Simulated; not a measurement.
## Trial structures of Cd3SnS4: starts and ends

The calculation used an electronic-structure code, DFT PBE, scalar-relativistic, plane waves, PAW. All cells share a 420 eV cutoff and Γ-centred k meshes spaced about 0.3 Å⁻¹ or finer (0.25 for metals, 2π included). No spin polarisation in the final relaxations.

Each guess was relaxed in cell and atoms at zero pressure, within the symmetry of its start. All energies are static (0 K, no zero-point motion). Coordination counts S atoms around Cd and Sn (those within 1.25 times the shortest such distance or 1.15 times the sum of covalent radii).

```csv
guess,made from,start group,V start (Å³/atom),end group,V end (Å³/atom),coordination at the end,gap on mesh (eV),E over the lowest end (meV/atom)
1,Cu3SbSe4 type,I-42m,24.2,I-42m,28.0,"Cd 4, Sn 4",1.33,0
2,Sm3ErS4 type,Pmmm,21.3,?,?,?,?,?
3,random cell,P-6m2,24.8,P-6m2,26.1,"Cd 5, Sn 5",0,47
4,Mg3ZnO4 type,P4/mmm,19.7,P4/mmm,21.8,"Cd 6, Sn 6",0,34
5,Ce4GeS3 type,I4/mmm,23.6,I4/mmm,21.7,"Cd 6, Sn 6",0,29
6,Ba3SnS4 type,Pm-3m,26.4,Pm-3m,21.7,"Cd 6, Sn 6",0,33
```

Guess 2 as it starts:

```cif
data_structure
_symmetry_space_group_name_H-M 'Pmmm'
_symmetry_Int_Tables_number 47
_cell_length_a 3.9072
_cell_length_b 5.5487
_cell_length_c 7.8582
_cell_angle_alpha 90.000
_cell_angle_beta 90.000
_cell_angle_gamma 90.000
_cell_volume 170.37
loop_
_atom_site_label
_atom_site_type_symbol
_atom_site_symmetry_multiplicity
_atom_site_Wyckoff_symbol
_atom_site_fract_x
_atom_site_fract_y
_atom_site_fract_z
_atom_site_occupancy
Cd1 Cd 2 t 0.50000 0.50000 0.25455 1
Cd2 Cd 1 c 0.00000 0.00000 0.50000 1
Sn1 Sn 1 a 0.00000 0.00000 0.00000 1
S1 S 1 g 0.00000 0.50000 0.50000 1
S2 S 2 s 0.50000 0.00000 0.76205 1
S3 S 1 e 0.00000 0.50000 0.00000 1
```

Question: Predict the end of this guess and its energy over the lowest end.

Answer: It ends in Cd and Sn ordered on rock salt sites, space group Pmmm (No. 47), with a = 3.944 Å, b = 5.604 Å, c = 7.869 Å, 21.7 Å³/atom and no gap. It lies 31 meV/atom over the lowest end, within the noise of guess 5 and within the noise of guess 6. Counting S atoms around Cd and Sn, this end has Cd 6, Sn 6 and the lowest (guess 1) has Cd 4, Sn 4.

```
Cd Sn S
1.0
     3.94400    0.00000    0.00000
     0.00000    5.60407    0.00000
     0.00000    0.00000    7.86896
Cd Sn S
3 1 4
Direct
  0.50000 0.50000 0.25535
  0.00000 0.00000 0.50000
  0.50000 0.50000 0.74465
  0.00000 0.00000 0.00000
  0.00000 0.50000 0.50000
  0.50000 0.00000 0.73848
  0.00000 0.50000 0.00000
  0.50000 0.00000 0.26152
```

The zero of energy is the elements' standard structures at the same level; no fitted shifts are applied. The references include grey tin.

Question: Is the lowest end bound against the elements?

Answer: Yes: its formation energy is −0.520 eV/atom. A negative formation energy is needed for stability but isn't enough: competing phases decide.

For metals, differences of a few meV/atom aren't resolved. Kohn–Sham gaps at this level usually fall short of measured ones. The reference form of S is held partly by dispersion forces, which this level lacks. With atoms moved at random, I-42m and I4/mmm came back. Without a clear test, and held by symmetry: Pmmm, Pm-3m, P4/mmm and P-6m2. A lower structure may well exist outside this small set. Some candidate types were left out of the draw beforehand, so a known form may be missing.

Timing: 12 of the runs behind this (PBE cell relaxation; inputs of 8 atoms) took 29 s to 8 min of wall time each (median 1.8 min), on one thread of Intel Xeon at 2.5 GHz (Skylake/Cascade Lake). Launch command: `dft run input.yaml --threads 1 --pin off --max-ram 2560MiB --backend cpu --events-out ev --progress --plain --runs-dir out`. The hosts were shared with other jobs. The program was a development build.
